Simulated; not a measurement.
# GeCl2: one candidate of a structure search, part 2 of 2

Aim: relax a trial structure of GeCl2 and see where it ends, then test the end with a random kick.

DFT PBE+D3(BJ), scalar-relativistic, plane waves, PAW. Earlier steps stand in the parts before.

## Step 5: Random kick, then relaxation

Atoms are moved at random (σ = 0.05 Å a coordinate) and the cell is strained at random (σ = 1.5 % a component).

input.yaml reads:

```yaml
crystal:
  lattice:
    - [2.2051950663, 5.8090215294, 0.016569022]
    - [1.4037391826, 0.8962696129, 6.3799766961]
    - [8.8278407981, 0.0714991621, -0.0059880875]
  atoms:
    - { symbol: Ge, position: [0.5074351938, 0.26697258, 0.3929489642] }
    - { symbol: Ge, position: [0.4998762088, 0.2724576717, 0.8898232001] }
    - { symbol: Ge, position: [0.4946282119, 0.7370523709, 0.1159508309] }
    - { symbol: Ge, position: [0.4938409822, 0.7361562155, 0.608038314] }
    - { symbol: Cl, position: [0.7764086992, 0.3586465948, 0.4956096531] }
    - { symbol: Cl, position: [0.7956169598, 0.3475722756, 0.974305786] }
    - { symbol: Cl, position: [0.7388656659, 0.8977604829, 0.3481759461] }
    - { symbol: Cl, position: [0.7333332954, 0.9092000391, 0.8468997708] }
    - { symbol: Cl, position: [0.2614595631, 0.0915296361, 0.1508650012] }
    - { symbol: Cl, position: [0.2744247396, 0.0964468968, 0.6569930824] }
    - { symbol: Cl, position: [0.2082820628, 0.6435871643, 0.0081689291] }
    - { symbol: Cl, position: [0.2158284176, 0.6426180722, 0.5122205219] }
basis:
  ecutwfc: 420
kpoints:
  mp_grid: { grid: [4, 2, 2] }
hamiltonian:
  xc: pbe
  dispersion: d3bj
scf:
  occupations: { method: gaussian, width: 0.1 }
  lower_state_search: "off"
output:
  forces: true
  stress: true
  eigenvalues: true
relax:
  adjacent_minimum: "off"
  f_tol: 0.025
  max_steps: 60
  cell: { stress_tol: 0.25 }
```

Started as:

```sh
> dft run input.yaml --threads 4 --pin off --max-ram 8192MiB --backend cpu --events-out ev --progress --plain --runs-dir out
```

Log:

```text
Warning: RAYON_NUM_THREADS=4 ignored (pool sized by the plan → 4); use --threads N
Engine: dft, aarch64-unknown-linux-gnu
Pseudopotentials: kind: paw
Pseudopotential: Ge, paw, valence charge 14, recommended cutoff 420 eV (normal), Ge.paw
Pseudopotential: Cl, paw, valence charge 7, recommended cutoff 420 eV (normal), Cl.paw
Functional definition: PBE
  parameter kappa = 0.804
  parameter beta = 0.06672455060314922
  exchange = pbe_x(kappa = kappa, mu = beta*pi^2/3)
  correlation = pbe_c(beta = beta)
Crystal: 12 atoms, lattice volume = 326.074 Å³
Basis set: ecut = 420 eV, 6381 PW (Γ), exchange–correlation on 90×90×120 points (8 copies of the dense FFT grid, shifted against one another)
Bands: 68, of which v1, the nominal top of the filled ones, is band 56 counted from 1 (55 counted from 0)
Symmetry: 1 space group operations
Space group: P1 (ITA 1), of the structure as read, at distance tolerance 6.9e-5 Å
k-points: 12 of 16 (time reversal used)
Non-local potential: Ge, projectors of the file, l = 0: 2, l = 1: 2, l = 2: 3, l = 3: 1
Non-local potential: Cl, projectors of the file, l = 0: 2, l = 1: 2, l = 2: 2
PAW form: soft (Blöchl's): semilocal exchange-correlation on the pseudo side does not see the compensation charge
PAW one-centre angular grid: Ge, 590 points (default); XC on 64 Gauss nodes
PAW one-centre angular grid: Cl, 110 points (default); XC on 64 Gauss nodes
Initial density: superposition of atomic densities (neutral atoms: chi_scale 0, normalization atom), corrected by the library's trained network
Initial wavefunctions: pseudopotential atomic-orbital guess
Functional: x = pbe(κ = 0.804, μ = 0.2195149727645171), c = pbe(β = 0.06672455060314922)
SCF iter   1: F=—  HF=-25827.600532 eV  |F-HF|=—  |Δ(HF+E_count)|=         —  Δρ=1.38e-3  dr2=7.46e-3  ethr=1.77e-3  ⟨swp⟩=8.3  Hψ=3311  notcnv=0
preconditioner: auto → Resta (q_TF=auto, 2.283 Å⁻¹)  ε∞=4.2  [insulator: Δε(μ)=3.020 eV  Ē_g=9.680 eV  σ=0.100 eV  W_gap=1.00  n_scr=68 (ndim 8)  ℏωp=17.4 eV  f_vac=0.092  D(μ)=0.00/eV (n_scr^D=0)  ε∞_Penn≈4.2]
SCF iter   2: F=—  HF=-25827.597990 eV  |F-HF|=—  |Δ(HF+E_count)|=   2.54e-3  Δρ=7.27e-4  dr2=1.76e-3  ethr=6.66e-6  ⟨swp⟩=2.0  Hψ=1480  notcnv=0
SCF iter   3: F=—  HF=-25827.598597 eV  |F-HF|=—  |Δ(HF+E_count)|=   6.07e-4  Δρ=2.46e-4  dr2=2.22e-4  ethr=1.57e-6  ⟨swp⟩=2.0  Hψ=1377  notcnv=0
SCF iter   4: F=—  HF=-25827.598615 eV  |F-HF|=—  |Δ(HF+E_count)|=   1.82e-5  Δρ=8.86e-5  dr2=3.96e-5  ethr=1.98e-7  ⟨swp⟩=2.0  Hψ=1377  notcnv=0
SCF iter   5: F=—  HF=-25827.598560 eV  |F-HF|=—  |Δ(HF+E_count)|=   5.55e-5  Δρ=3.26e-5  dr2=5.25e-6  ethr=3.54e-8  ⟨swp⟩=2.0  Hψ=1089  notcnv=0
SCF iter   6: F=—  HF=-25827.598566 eV  |F-HF|=—  |Δ(HF+E_count)|=   6.44e-6  Δρ=9.22e-6  dr2=4.23e-7  ethr=4.69e-9  ⟨swp⟩=2.0  Hψ=1089  notcnv=0
SCF iter   7: F=-25827.598567 eV  HF=-25827.598567 eV  |F-HF|=2.87e-8  |Δ(HF+E_count)|=   5.84e-7  Δρ=3.13e-6  dr2=3.84e-8  ethr=8.93e-11  ⟨swp⟩=8.7  Hψ=3535  notcnv=0
SCF 1 converged in 7 iterations: F = -25827.598567 eV  dr2 = 3.84e-8
relax step   1: F+E_penalty+E_count = -25827.59856682 eV  Δ(F+E_penalty+E_count) = +0.000e0 eV  max|allowed force component| = 7.673e-1 eV/Å  Δτ_max = 0.0000 Å  P = -0.684 GPa  Ω = 326.074 Å³  (7 SCF iters, dr2 threshold 1.00e-7 eV, accepted)
Crystal: 12 atoms, lattice volume = 323.768 Å³
Basis set: ecut = 420 eV, 6343 PW (Γ), exchange–correlation on 90×90×120 points (8 copies of the dense FFT grid, shifted against one another)
Initial density: handed on by an earlier stage of this run
Initial wavefunctions: those handed on with the density
iter 1 solved again at ethr=1.14e-4 eV; its pass at ethr=3.10e-3 eV (dr2=1.28e-1 eV) is discarded
SCF iter   1: F=—  HF=-25827.747184 eV  |F-HF|=—  |Δ(HF+E_count)|=         —  Δρ=6.96e-3  dr2=1.28e-1  ethr=1.14e-4  ⟨swp⟩=1.0  Hψ=3823  notcnv=0
preconditioner: auto → Resta (q_TF=auto, 2.286 Å⁻¹)  ε∞=4.2  [insulator: Δε(μ)=2.959 eV  Ē_g=9.805 eV  σ=0.100 eV  W_gap=1.00  n_scr=68 (ndim 8)  ℏωp=17.5 eV  f_vac=0.101  D(μ)=0.00/eV (n_scr^D=0)  ε∞_Penn≈4.2]
SCF iter   2: F=—  HF=-25827.718932 eV  |F-HF|=—  |Δ(HF+E_count)|=   2.83e-2  Δρ=3.32e-3  dr2=2.60e-2  ethr=1.14e-4  ⟨swp⟩=3.0  Hψ=1445  notcnv=0
SCF iter   3: F=—  HF=-25827.714328 eV  |F-HF|=—  |Δ(HF+E_count)|=   4.60e-3  Δρ=6.12e-4  dr2=1.49e-3  ethr=2.32e-5  ⟨swp⟩=2.0  Hψ=1308  notcnv=0
SCF iter   4: F=—  HF=-25827.714418 eV  |F-HF|=—  |Δ(HF+E_count)|=   9.02e-5  Δρ=2.44e-4  dr2=2.15e-4  ethr=1.33e-6  ⟨swp⟩=2.0  Hψ=1488  notcnv=0
SCF iter   5: F=—  HF=-25827.714299 eV  |F-HF|=—  |Δ(HF+E_count)|=   1.19e-4  Δρ=8.86e-5  dr2=3.11e-5  ethr=1.92e-7  ⟨swp⟩=2.0  Hψ=1464  notcnv=0
SCF iter   6: F=—  HF=-25827.714316 eV  |F-HF|=—  |Δ(HF+E_count)|=   1.70e-5  Δρ=3.05e-5  dr2=3.98e-6  ethr=2.78e-8  ⟨swp⟩=2.0  Hψ=1463  notcnv=0
SCF iter   7: F=-25827.714321 eV  HF=-25827.714321 eV  |F-HF|=1.93e-7  |Δ(HF+E_count)|=   4.53e-6  Δρ=6.48e-6  dr2=2.05e-7  ethr=1.07e-9  ⟨swp⟩=6.0  Hψ=3181  notcnv=0
SCF 2 converged in 7 iterations: F = -25827.714321 eV  dr2 = 2.05e-7
relax step   2: F+E_penalty+E_count = -25827.71432114 eV  Δ(F+E_penalty+E_count) = -1.158e-1 eV  max|allowed force component| = 2.624e-1 eV/Å  Δτ_max = 0.1936 Å  P = +0.120 GPa  Ω = 323.768 Å³  energy of the carried Pulay correction = +1.418e-4 eV  (7 SCF iters, dr2 threshold 1.20e-6 eV, accepted)
Crystal: 12 atoms, lattice volume = 326.506 Å³
Basis set: ecut = 420 eV, 6401 PW (Γ), exchange–correlation on 90×90×120 points (8 copies of the dense FFT grid, shifted against one another)
iter 1 solved again at ethr=5.54e-5 eV; its pass at ethr=3.10e-3 eV (dr2=6.21e-2 eV) is discarded
SCF iter   1: F=—  HF=-25827.767134 eV  |F-HF|=—  |Δ(HF+E_count)|=         —  Δρ=4.65e-3  dr2=6.24e-2  ethr=5.54e-5  ⟨swp⟩=1.2  Hψ=3752  notcnv=0
preconditioner: auto → Resta (q_TF=auto, 2.283 Å⁻¹)  ε∞=4.2  [insulator: Δε(μ)=2.979 eV  Ē_g=9.807 eV  σ=0.100 eV  W_gap=1.00  n_scr=66 (ndim 8)  ℏωp=17.4 eV  f_vac=0.099  D(μ)=0.00/eV (n_scr^D=0)  ε∞_Penn≈4.2]
SCF iter   2: F=—  HF=-25827.753243 eV  |F-HF|=—  |Δ(HF+E_count)|=   1.39e-2  Δρ=2.07e-3  dr2=9.60e-3  ethr=5.54e-5  ⟨swp⟩=2.0  Hψ=1451  notcnv=0
SCF iter   3: F=—  HF=-25827.752061 eV  |F-HF|=—  |Δ(HF+E_count)|=   1.18e-3  Δρ=3.87e-4  dr2=3.82e-4  ethr=8.57e-6  ⟨swp⟩=2.0  Hψ=1387  notcnv=0
SCF iter   4: F=—  HF=-25827.752083 eV  |F-HF|=—  |Δ(HF+E_count)|=   2.29e-5  Δρ=1.09e-4  dr2=4.10e-5  ethr=3.41e-7  ⟨swp⟩=2.0  Hψ=1488  notcnv=0
SCF iter   5: F=—  HF=-25827.752066 eV  |F-HF|=—  |Δ(HF+E_count)|=   1.72e-5  Δρ=3.58e-5  dr2=4.85e-6  ethr=3.66e-8  ⟨swp⟩=2.0  Hψ=1488  notcnv=0
SCF iter   6: F=-25827.752069 eV  HF=-25827.752068 eV  |F-HF|=6.36e-7  |Δ(HF+E_count)|=   1.91e-6  Δρ=1.46e-5  dr2=1.04e-6  ethr=1.07e-9  ⟨swp⟩=6.0  Hψ=3522  notcnv=0
SCF 3 converged in 6 iterations: F = -25827.752069 eV  dr2 = 1.04e-6
relax step   3: F+E_penalty+E_count = -25827.75206881 eV  Δ(F+E_penalty+E_count) = -3.775e-2 eV  max|allowed force component| = 2.269e-1 eV/Å  Δτ_max = 0.0743 Å  P = -0.168 GPa  Ω = 326.506 Å³  energy of the carried Pulay correction = -2.642e-5 eV  (6 SCF iters, dr2 threshold 1.20e-6 eV, accepted)
[... 11 lines left out ...]
relax step   4: F+E_penalty+E_count = -25827.75287887 eV  Δ(F+E_penalty+E_count) = -8.101e-4 eV  max|allowed force component| = 1.105e-1 eV/Å  Δτ_max = 0.0878 Å  P = +0.049 GPa  Ω = 326.395 Å³  energy of the carried Pulay correction = -1.965e-5 eV  (6 SCF iters, dr2 threshold 1.20e-6 eV, accepted)
[... 11 lines left out ...]
relax step   5: F+E_penalty+E_count = -25827.77146055 eV  Δ(F+E_penalty+E_count) = -1.858e-2 eV  max|allowed force component| = 4.445e-2 eV/Å  Δτ_max = 0.0965 Å  P = -0.085 GPa  Ω = 326.763 Å³  energy of the carried Pulay correction = -4.219e-5 eV  (6 SCF iters, dr2 threshold 7.64e-7 eV, accepted)
[... 12 lines left out ...]
relax step   6: F+E_penalty+E_count = -25827.77718423 eV  Δ(F+E_penalty+E_count) = -5.724e-3 eV  max|allowed force component| = 9.798e-3 eV/Å  Δτ_max = 0.0579 Å  P = -0.078 GPa  Ω = 324.957 Å³  energy of the carried Pulay correction = +6.853e-5 eV  (7 SCF iters, dr2 threshold 1.24e-7 eV, accepted)
Initial wavefunctions: pseudopotential atomic-orbital guess (no wavefunctions were taken with the density)
iter 1 solved again at ethr=1.80e-7 eV; its pass at ethr=3.10e-3 eV (dr2=2.01e-4 eV) is discarded
SCF iter   1: F=—  HF=-25827.767630 eV  |F-HF|=—  |Δ(HF+E_count)|=         —  Δρ=2.78e-4  dr2=5.77e-6  ethr=1.80e-7  ⟨swp⟩=3.2  Hψ=5490  notcnv=0
preconditioner: auto → Resta (q_TF=auto, 2.284 Å⁻¹)  ε∞=4.2  [insulator: Δε(μ)=3.077 eV  Ē_g=9.834 eV  σ=0.100 eV  W_gap=1.00  n_scr=68 (ndim 8)  ℏωp=17.5 eV  f_vac=0.099  D(μ)=0.00/eV (n_scr^D=0)  ε∞_Penn≈4.2]
SCF iter   2: F=—  HF=-25827.774681 eV  |F-HF|=—  |Δ(HF+E_count)|=   7.05e-3  Δρ=1.40e-4  dr2=1.41e-6  ethr=5.15e-9  ⟨swp⟩=2.0  Hψ=1244  notcnv=0
SCF iter   3: F=—  HF=-25827.777100 eV  |F-HF|=—  |Δ(HF+E_count)|=   2.42e-3  Δρ=1.46e-5  dr2=7.01e-8  ethr=1.26e-9  ⟨swp⟩=2.0  Hψ=1244  notcnv=0
SCF iter   4: F=—  HF=-25827.777125 eV  |F-HF|=—  |Δ(HF+E_count)|=   2.51e-5  Δρ=1.44e-6  dr2=6.42e-9  ethr=6.26e-11  ⟨swp⟩=2.2  Hψ=1424  notcnv=0
SCF iter   5: F=-25827.777126 eV  HF=-25827.777126 eV  |F-HF|=2.73e-10  |Δ(HF+E_count)|=   1.34e-7  Δρ=5.63e-7  dr2=1.96e-9  ethr=2.68e-12  ⟨swp⟩=4.8  Hψ=3014  notcnv=0
SCF 7 converged in 5 iterations: F = -25827.777126 eV  dr2 = 1.96e-9
relax step   7: F+E_penalty+E_count = -25827.77712560 eV  Δ(F+E_penalty+E_count) = +5.862e-5 eV  max|allowed force component| = 9.750e-3 eV/Å  Δτ_max = 0.0000 Å  P = -0.078 GPa  Ω = 324.957 Å³  stress off target by 1.16e-1 GPa  SCF on the basis re-selected at this cell (its energy is not comparable with the rows above)  (5 SCF iters)
basis re-selected at this cell: Δ(F+E_penalty+E_count) = +5.862e-5 eV, ΔP = +0.000 GPa vs the last step (what re-selecting the basis moved, of the pressure what is left beyond the Pulay correction that the steps carried, after the strain that the cell walked since its last selection, with what the two solves' SCF thresholds leave and, on support functions, any second-order correction that the steps lacked; it is no measure of the basis error at this ecutwfc). This SCF's stress stands 1.16e-1 GPa from its target on what of the cell is left free (relax.cell.stress_tol is 2.50e-1 GPa) and its largest allowed force component is 9.75e-3 eV/Å (relax.f_tol is 2.50e-2 eV/Å): within both
SCF converged after 5 iterations
Free energy (F): -25827.777126 eV
Harris-Foulkes:  -25827.777126 eV  (|F-HF|=2.73e-10)
Internal energy: -25827.777126 eV  (E = F + TS)
E sigma→0 (E₀):  -25827.777126 eV
Fermi energy:    3.936816 eV
--- Per-component energies (eV) ---
  E_band       = -1046.117671
  E_kinetic    = 1717.843484
  E_local      = -13834.633257  (includes V_loc(G=0)·N_el)
  E_nonlocal   = 1879.711575
  E_hartree    = 5797.112963
  E_xc         = -1153.839496
  E_vxc        = -1225.745144  (∫ρ·V_xc dr)
  E_paw        = -13326.963948  (= ΣΔE_a)
  E_vpaw       = -1177.526103  (= ΣTr[D̂ρ^β])
  E_aug_tail   = 0.001983  (compensation charges beyond the density's cutoff)
  E_ewald      = -6904.563838
  E_disp       = -2.446592  (pairwise vdW)
  E_smearing   = -0.000000  (= −TS)
  E_closure    = -0.000000  (closes the sum)
  Σ components = -25827.777126   (vs F -25827.777126, Δ=0.00e0)
--- Forces (eV/Å), atoms counted from 1 ---
  atom   1  Ge     0.00655866     0.00336354     0.00856340
  atom   2  Ge     0.00375918     0.00324730     0.00431485
  atom   3  Ge    -0.00431488    -0.00412168    -0.00813279
  atom   4  Ge    -0.00466526    -0.00424537    -0.00975012
  atom   5  Cl     0.00009060     0.00201407    -0.00580316
  atom   6  Cl     0.00476258     0.00509266    -0.00114900
  atom   7  Cl     0.00415831    -0.00397812    -0.00309476
  atom   8  Cl     0.00645895    -0.00170801    -0.00320344
  atom   9  Cl    -0.00691120     0.00468740     0.00240339
  atom  10  Cl    -0.00536902     0.00508341     0.00433744
  atom  11  Cl    -0.00194553    -0.00483774     0.00745149
  atom  12  Cl    -0.00258250    -0.00459663     0.00406278
  max |Σ_I F_I| component: 8.20e-7 eV/Å
--- Stress (GPa, compression-positive) ---
       -0.086324       0.012650       0.007605
        0.012650      -0.084228      -0.033378
        0.007605      -0.033378      -0.062940
  P = ⅓ Tr σ = -0.0778 GPa (-0.778 kbar)
--- Band table (eV; the first three rows and the last of 12) ---
  k-point 0: bands = ["-21.2567", "-21.2555", "-21.2495", "-21.2485", "-21.2462", "-21.2455", "-21.2442", "-21.2429", "-21.2138", "-21.2101", "-21.2081", "-21.2062", "-21.2052", "-21.2051", "-21.2039", "-21.2020", "-21.1824", "-21.1810", "-21.1800", "-21.1792", "-12.3630", "-12.0518", "-11.5887", "-11.4319", "-11.3375", "-11.3122", "-11.2917", "-11.2349", "-4.9261", "-4.5592", "-4.0382", "-4.0257", "-1.3322", "-1.2782", "-1.1664", "-0.9613", "-0.7850", "-0.6170", "-0.2593", "-0.0129", "0.1391", "0.3067", "0.4178", "0.5231", "0.6992", "0.7067", "0.9610", "1.0401", "1.0869", "1.1541", "1.1891", "1.2078", "1.4786", "2.2302", "2.2543", "2.3983", "5.6754", "5.9515", "6.3742", "6.4746", "6.9345", "7.2543", "7.4514", "7.5814", "7.6309", "7.6416", "8.1409", "8.4272"]
  k-point 1: bands = ["-21.2562", "-21.2560", "-21.2492", "-21.2487", "-21.2461", "-21.2458", "-21.2438", "-21.2431", "-21.2129", "-21.2125", "-21.2062", "-21.2057", "-21.2051", "-21.2045", "-21.2039", "-21.2034", "-21.1820", "-21.1816", "-21.1799", "-21.1791", "-12.2311", "-12.2288", "-11.4893", "-11.4877", "-11.3261", "-11.3255", "-11.2633", "-11.2620", "-4.7385", "-4.7369", "-4.0125", "-4.0103", "-1.3259", "-1.3251", "-0.9976", "-0.9957", "-0.6378", "-0.6345", "-0.5384", "-0.5376", "0.1110", "0.1140", "0.6229", "0.6259", "0.7491", "0.7502", "0.9263", "0.9296", "1.1706", "1.1750", "1.3311", "1.3321", "1.9636", "1.9646", "2.3407", "2.3458", "5.9889", "5.9901", "6.2521", "6.2552", "7.1087", "7.1137", "7.5686", "7.5698", "7.8001", "7.8062", "7.9352", "7.9412"]
  k-point 2: bands = ["-21.2572", "-21.2554", "-21.2499", "-21.2495", "-21.2454", "-21.2452", "-21.2437", "-21.2428", "-21.2153", "-21.2095", "-21.2069", "-21.2064", "-21.2060", "-21.2049", "-21.2036", "-21.2019", "-21.1820", "-21.1814", "-21.1802", "-21.1787", "-12.2210", "-11.9223", "-11.6916", "-11.6596", "-11.4552", "-11.3801", "-11.1783", "-11.1728", "-4.5330", "-4.4586", "-4.4116", "-3.9513", "-1.3698", "-1.2644", "-0.8010", "-0.7413", "-0.7138", "-0.5989", "-0.4126", "-0.0940", "0.0198", "0.0965", "0.2725", "0.4785", "0.5286", "0.7029", "0.9325", "0.9413", "0.9795", "1.1115", "1.2460", "1.4750", "1.8720", "1.9303", "2.0147", "2.2340", "5.5986", "6.5634", "6.5668", "6.6101", "6.7075", "7.1355", "7.3357", "7.4752", "7.7557", "7.8280", "8.0745", "8.1207"]
  k-point 11: bands = ["-21.2565", "-21.2563", "-21.2497", "-21.2493", "-21.2456", "-21.2453", "-21.2435", "-21.2428", "-21.2133", "-21.2129", "-21.2064", "-21.2060", "-21.2045", "-21.2040", "-21.2038", "-21.2033", "-21.1820", "-21.1816", "-21.1797", "-21.1790", "-12.0565", "-12.0548", "-11.5714", "-11.5704", "-11.4748", "-11.4740", "-11.2558", "-11.2556", "-4.6021", "-4.6018", "-4.1739", "-4.1719", "-1.0918", "-1.0903", "-0.8999", "-0.8956", "-0.6560", "-0.6523", "-0.3237", "-0.3224", "0.2281", "0.2294", "0.5360", "0.5400", "0.6039", "0.6075", "0.9644", "0.9702", "1.1012", "1.1032", "1.2150", "1.2171", "1.9944", "1.9961", "2.0910", "2.0937", "6.2103", "6.2129", "6.7220", "6.7259", "6.7858", "6.7928", "7.2477", "7.2501", "7.5286", "7.5370", "7.8791", "7.8831"]
--- Relaxed structure (6 steps of the walk, 6 accepted, 1 SCFs on fresh bases) ---
  F+E_penalty+E_count = -25827.77712560 eV   max|allowed force component| = 9.750e-3 eV/Å   (the final SCF, on the basis selected at the relaxed cell)
  cell:  # Å, volume = 324.9574 Å³
    - [2.1379358307666094, 5.766127373061172, 0.014612876789028013]
    - [1.3532980160777168, 0.8902074854225157, 6.446868182901401]
    - [8.738366289334737, 0.0028425628959730343, -0.04658179054743103]
  atoms:
    - { symbol: Ge, position: [0.5032147945580373, 0.26596731737181833, 0.38965016904906025] }
    - { symbol: Ge, position: [0.5020973486174154, 0.26618924161035046, 0.8898362229572049] }
    - { symbol: Ge, position: [0.4978397523765702, 0.7342786455772571, 0.110168497423568] }
    - { symbol: Ge, position: [0.496917419365476, 0.7344854550552581, 0.6102934015946327] }
    - { symbol: Cl, position: [0.7816040851957161, 0.34792410073893476, 0.48542721557655083] }
    - { symbol: Cl, position: [0.7819379738669887, 0.34742000650569554, 0.9843040419998152] }
    - { symbol: Cl, position: [0.7307639766332203, 0.9056550417306769, 0.34709212932593314] }
    - { symbol: Cl, position: [0.7296905760800275, 0.9057649531348616, 0.8463077854919745] }
    - { symbol: Cl, position: [0.2699070825795317, 0.09397338819707865, 0.1536058538105828] }
    - { symbol: Cl, position: [0.2691883341437034, 0.09453439223151708, 0.6528466393062377] }
    - { symbol: Cl, position: [0.21823817769598497, 0.6515639542266495, 0.015906056254290785] }
    - { symbol: Cl, position: [0.21860047898732893, 0.6522435035199005, 0.5145619870101503] }
```

Wall time 40 s (4 threads of Arm Neoverse V1, shared host); peak memory 0.84 GiB.

Relaxation path:

```csv
step,E - E(step 1) (eV/cell),largest force component (eV/Å),pressure (GPa),volume (Å³)
1,0.0000,0.7673,-0.68,326.07
2,-0.1158,0.2624,0.12,323.77
3,-0.1535,0.2269,-0.17,326.51
4,-0.1543,0.1105,0.05,326.39
5,-0.1729,0.0445,-0.08,326.76
6,-0.1786,0.0098,-0.08,324.96
7,-0.1786,0.0097,-0.08,324.96
```

Step 1 is the start. Step 7 repeats the geometry before it on a plane-wave basis chosen anew for that cell, so its energy need not be comparable with the rows above.

|  | before | after | change |
| --- | --- | --- | --- |
| a (Å) | 6.214 | 6.150 | -1.0 % |
| b (Å) | 6.594 | 6.647 | +0.8 % |
| c (Å) | 8.828 | 8.738 | -1.0 % |
| α (°) | 77.68 | 78.55 | +1.1 % |
| β (°) | 68.75 | 69.64 | +1.3 % |
| γ (°) | 78.16 | 78.54 | +0.5 % |
| volume (Å³/atom) | 27.17 | 27.08 | -0.3 % |
| shortest distance (Å) | 2.388 | 2.339 | -2.1 % |
| space group (0.01 Å) | P1 | P-1 | changed |

Change from the reference: 0.0 meV/atom, +1.1 % in volume. At a tolerance of 0.1 Å, which suits this loose relaxation, its space group is P-1.

## Step 6: Results

This closing draws on all 2 parts.

```
                                                              quantity                                                                      value
                                symmetry at the end (tolerance 0.02 Å)                                                    space group P-1 (No. 2)
                                                     conventional cell  a = 4.335 Å, b = 6.135 Å, c = 6.638 Å, α = 78.87°, β = 78.04°, γ = 69.80°
                                                                volume                                                              26.78 Å³/atom
energy over the elements (uncorrected; H, N, O, F and Cl as molecules)                                                              -0.92 eV/atom
                                                       gap on the mesh                                                                    3.02 eV
```

What this shows: The space group P-1 (No. 2) is kept, at nearly the size of the first guess. A negative formation energy is needed for stability but isn't enough; other structures and compounds were not set against it here. The kicked cell came back to the same energy, so the end is stable against the distortions that fit this cell and this draw; modes that don't fit the cell aren't tested.
